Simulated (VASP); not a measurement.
The system is SiS2.

```xyz
3
Lattice="3.2811 0.0000 0.0000 -1.6406 2.8415 0.0000 0.0000 0.0000 5.8925" Properties=species:S:1:pos:R:3 pbc="T T T"
Si    0.0000    0.0000    0.0000
S     0.0000    1.8944    1.3134
S     1.6406    0.9472    4.5792
```

The cell was built by a generator and needn't be a form met in nature.

Base run:

```yaml
Program: VASP 6.6.1
Functional: PBE
Potentials_or_basis: VASP PAW PBE potentials, release 64 (Si, S)
Cutoff: 520 eV
k_mesh: 12 × 12 × 4
Occupations: gaussian, width 0.01 eV
Spin: no spin polarisation
```

Its results: band gap on the k mesh 1.39 eV, indirect (least direct gap 1.96 eV); pressure 2.3 GPa; largest force 0.124 eV/Å.

Q: The run is repeated on the same cell with these changes: functional from PBE to LDA; potentials or basis from VASP PAW PBE potentials, release 64 (Si, S) to VASP PAW LDA potentials, release 64 (Si, S). What comes out?

A: Band gap on the k mesh 1.25 eV, indirect (least direct gap 1.83 eV); pressure -2.4 GPa; largest force 0.074 eV/Å.

Caveats: this functional lacks dispersion, which binds the layers, so the pressure and a relaxed spacing across them are unreliable (some runs).

A k mesh can miss the band edges.

Wall times with 3 atoms in the input: PBE single point, 68 s; LDA single point, 85 s. They ran on one MPI rank of AMD EPYC 7R43 (Zen 3). Launch command: `mpirun -np 1 vasp_std > vasp.out`. The times give a sense of scale, and aren't a controlled comparison. The hosts were shared, so the times are rough.
